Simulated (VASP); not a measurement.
Here is a VASP 6.6.1 calculation.

INCAR

```
SYSTEM = Na2S
  PREC = Accurate
  ENCUT = 520
  EDIFF = 1E-7
  ISMEAR = -1
  SIGMA = 0.02
  LREAL = .False.
  LASPH = .True.
  NELM = 80
  ALGO = Normal
  ISIF = 2
  LWAVE = .False.
  LCHARG = .False.
  GGA = PE
  NBANDS = 17
```

The input KPOINTS:

```
regular mesh
0
Gamma
  8 8 8
  0 0 0
```

Contents of POSCAR:

```
Na2S
1.0
    0.0000000000      3.0942885445      3.0942885445
    3.0942885445      0.0000000000      3.0942885445
    3.0942885445      3.0942885445      0.0000000000
S Na
1 2
Direct
    0.0000000000      0.0000000000      0.0000000000
    0.2500000000      0.2500000000      0.2500000000
    0.7500000000      0.7500000000      0.7500000000
```

Potentials or basis: VASP PAW PBE potentials, release 64 (S, Na_pv).

The run is started by

```sh
$ cat potpaw_PBE.64/S/POTCAR potpaw_PBE.64/Na_pv/POTCAR > POTCAR
$ mpirun -np 1 vasp_std > vasp.out
```

(1) What does it give for the pressure?

(2) Estimate the band gap on the k mesh.

## Answers

(1) 7.4 GPa.

(2) 3.08 eV, direct.

The PBE single point behind this (3 atoms in its input) took 39 s of wall time on one MPI rank of AMD EPYC 7R13 (Zen 3). The host was shared with other jobs.
